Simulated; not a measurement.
BeCdO₂ as one 4-atom ordering (R3m) on the zincblende lattice, relaxed with r2SCAN. It is trigonal, R3m (No. 160); conventional cell a = 3.049 Å, c = 16.336 Å, 10.96 Å³ an atom. Be has 4 O at 1.55–1.84 Å; Cd has 4 O at 2.14 Å; O has 3 Be at 1.84 Å and 1 Cd at 2.14 Å; O has 1 Be at 1.55 Å and 3 Cd at 2.14 Å.

```
CELL_PARAMETERS angstrom
1.52433 0.88007 5.44536
-1.52433 0.88007 5.44536
0.00000 -1.76015 5.44536
ATOMIC_POSITIONS crystal
Be 0.99516 0.99516 0.99516
Cd 0.49262 0.49262 0.49262
O 0.36164 0.36164 0.36164
O 0.90058 0.90058 0.90058
```

The questions ask for values computed with a PAW code on this geometry. No magnetic order and no zero-point or thermal motion; the cell was built from a prototype and may be hypothetical.

Given (10×10×10 mesh): The PBE gap is direct at Γ: 0.88 eV.

(1) Estimate the gap with r2SCAN on 10×10×10.

(2) How does the gap change from PBE to HSE06 (6×6×6)?

(3) Roughly how does the cost of the HSE06 run (6×6×6) compare with r2SCAN's (10×10×10)?

(4) What do these levels agree on?

## Answers

(1) With r2SCAN the gap is 1.26 eV and direct, at Γ. The gap differs by +0.38 eV from PBE's.

(2) The HSE06 gap is direct at Γ: 2.25 eV. The gap differs by +1.37 eV from PBE's.

(3) About 6 times as much (4 core-minutes against 40 core-seconds, on 2 threads of Arm Neoverse V1, with other jobs on the host).

(4) r2SCAN covers 28 % of the step from PBE to HSE06, while HSE06 needs about 6 times r2SCAN's rough cost (on a coarser mesh). Among these functionals the gap stays direct.
